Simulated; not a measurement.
# Zn2SeS: the band gap up the ladder of functionals

The task here is to estimate one member of a computed series from the others.

Program: an electronic-structure code. PAW datasets, plane waves. These are computed values for a spin-unpolarised cell that may be hypothetical; none is a measurement.

### The structure to begin with

The cell was relaxed beforehand with r2SCAN.

The symmetry is R-3m (No. 166, trigonal); conventional cell a = 3.666 Å, c = 18.022 Å, 17.48 Å³ an atom. S has 6 Zn at 2.56 Å; Se has 6 Zn at 2.63 Å; Zn has 3 S at 2.56 Å and 3 Se at 2.63 Å.

The structure in full:

```cif
data_structure
_symmetry_space_group_name_H-M 'P 1'
_symmetry_Int_Tables_number 1
_cell_length_a 6.3694
_cell_length_b 6.3694
_cell_length_c 6.3694
_cell_angle_alpha 33.455
_cell_angle_beta 33.455
_cell_angle_gamma 33.455
_cell_volume 69.94
loop_
_atom_site_label
_atom_site_type_symbol
_atom_site_fract_x
_atom_site_fract_y
_atom_site_fract_z
_atom_site_occupancy
S1 S 0.00000 0.00000 0.00000 1
Se1 Se 0.50000 0.50000 0.50000 1
Zn1 Zn 0.25365 0.25365 0.25365 1
Zn2 Zn 0.74635 0.74635 0.74635 1
```

The first run:

The input, input.yaml:

```yaml
crystal:
  lattice:
    - [1.8332407753, 1.0584220551, 6.0073609742]
    - [-1.8332407753, 1.0584220551, 6.0073609742]
    - [0.0, -2.1168441102, 6.0073609742]
  atoms:
    - { symbol: S, position: [1.0, 0.0, 0.0] }
    - { symbol: Se, position: [0.5, 0.5, 0.5] }
    - { symbol: Zn, position: [0.2536465896, 0.2536465896, 0.2536465896] }
    - { symbol: Zn, position: [0.7463534104, 0.7463534104, 0.7463534104] }
kpoints:
  mp_grid: { grid: [8, 8, 8] }
  band_path:
    path:
      - [[0.0, 0.0, 0.0], [0.5, 0.5, 0.5], [0.8126386376186, 0.1873613623814, 0.5]]
      - [[0.5, -0.1873613623814, 0.1873613623814], [0.5, 7.331131207715e-17, -1.033861702264e-16], [0.0, 0.0, 0.0], [0.3436806811907, -0.3436806811907, 1.326856949292e-17]]
      - [[0.6563193188093, 7.59436312329e-17, 0.3436806811907], [0.5, 5.264638311486e-18, 0.5], [0.0, 0.0, 0.0]]
    npoints: 10
hamiltonian:
  xc: pbe
scf:
  occupations: { method: fermi_dirac, width: 0.02 }
  n_extra_bands: 5
output:
  forces: true
  stress: true
  eigenvalues: true
```

On the command line:

```
$ dft run input.yaml --threads 2 --pin off --max-ram 2211MiB --backend cpu --events-out ev --progress --plain --runs-dir out
```

Among the steps run: Band structure with PBE; r2SCAN; HSE06 at the same geometry; Single point with PBE+SOC.

One of the session's tables, all rows but one given; the rest of the session is left out.

| level | gap (eV) |
| --- | --- |
| PBE | -0.37 |
| r2SCAN | -0.28 |
| HSE06 | -0.03 |
| PBE+SOC | ? |

Estimate the missing values for PBE+SOC.

**Answer.** gap (eV): -0.48. In the column «gap (eV)» it is the lowest.

Meshes: PBE 8×8×8, r2SCAN 8×8×8, HSE06 6×6×6, PBE+SOC 8×8×8

Every level leaves the bands touching or overlapping.

Caveats from the session: Warnings in the runs' records: stress scf threshold loose, stress exchange threshold loose, filled band counts differ across k points.

Run times: 4 timed runs behind this (inputs of 4 atoms) took 20 s to 18 min of wall time each, on 2 threads of Intel Xeon at 2.5 GHz (Skylake/Cascade Lake). Of these: PBE band structure, 20 s; r2SCAN single point, 33 s; HSE06 single point, 18 min. Each time covers all that its run computed. The hosts were shared, so the times are rough. The program was a development build.
